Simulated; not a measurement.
# GaSb: the cost of one run

Computed with an electronic-structure code (DFT PBE+D3(BJ), scalar-relativistic, plane waves, PAW, unless a step's input says otherwise).

### Step 1. Starting point

The structure is trigonal, space group P3m1 (No. 156). Conventional cell: a = 4.349 Å, b = 4.349 Å, c = 18.910 Å, α = 90.00°, β = 90.00°, γ = 120.00°. Ga (site symmetry 3m) is surrounded by 3 Sb at 2.61 Å. Around Sb (site symmetry 3m) lie 3 Ga at 2.61 Å.

As a file:

```cif
data_structure
_symmetry_space_group_name_H-M 'P3m1'
_symmetry_Int_Tables_number 156
_cell_length_a 4.3492
_cell_length_b 4.3492
_cell_length_c 18.9103
_cell_angle_alpha 90.000
_cell_angle_beta 90.000
_cell_angle_gamma 120.000
_cell_volume 309.77
loop_
_atom_site_label
_atom_site_type_symbol
_atom_site_symmetry_multiplicity
_atom_site_Wyckoff_symbol
_atom_site_fract_x
_atom_site_fract_y
_atom_site_fract_z
_atom_site_occupancy
Ga1 Ga 1 b 0.33333 0.66667 0.27525 1
Sb1 Sb 1 c 0.66667 0.33333 0.23797 1
Ga2 Ga 1 a 0.00000 0.00000 0.49763 1
Sb2 Sb 1 b 0.33333 0.66667 0.46034 1
```

This is the geometry of the first run shown, built on a cell relaxed beforehand with the same method.

### Step 2. The scan

Atoms count from 1 in the order of the input.

The upper layer of a bilayer is slid along a line and lifted, both layers rigid.

- slide of the upper layer along the first surface vector, from Sb4 above Ga1: 6 values from 0.00 to 3.62 Å, periodic
- distance between the facing planes of atoms: 6 values from 3.50 to 5.30 Å

Nothing else is relaxed. Energies count from the two layers apart. Points are written as (first, second).

### Step 3. Grid point (0.00 Å, 3.50 Å)

A dipole layer in the vacuum cancels the field that periodic copies would set up if the slab's two faces differ.

Contents of input.yaml:

```yaml
crystal:
  lattice:
    - [4.3491655765, 0.0, 0.0]
    - [-2.1745827882, 3.7664878745, 0.0]
    - [0.0, 0.0, 18.910290391]
  atoms:
    - { symbol: Ga, position: [0.3333333333, 0.6666666667, 0.2752546411] }
    - { symbol: Sb, position: [0.6666666667, 0.3333333333, 0.2379656741] }
    - { symbol: Ga, position: [0.0, 1.0, 0.4976280214] }
    - { symbol: Sb, position: [0.3333333333, 0.6666666667, 0.4603390543] }
basis:
  ecutwfc: 420
kpoints:
  mp_grid: { grid: [6, 6, 1] }
hamiltonian:
  xc: pbe
  pseudopotentials: { kind: paw, paw: { folder: soft_1 } }
  dispersion: d3bj
scf:
  occupations: { method: gaussian, width: 0.05 }
output:
  forces: true
  eigenvalues: true
efield:
  axis: 3
  dipole_correction: true
  ramp_width: 0.04
```

On the command line:

```
$ dft run input.yaml --threads 1 --pin off --max-ram 3072MiB --backend cpu --events-out ev --progress --plain --runs-dir out
```

**Question.** How long does this run take on 1 thread of Arm Neoverse V2, shared host, and how much memory does it need?

About 6.6 s, with a peak of 0.42 GiB.
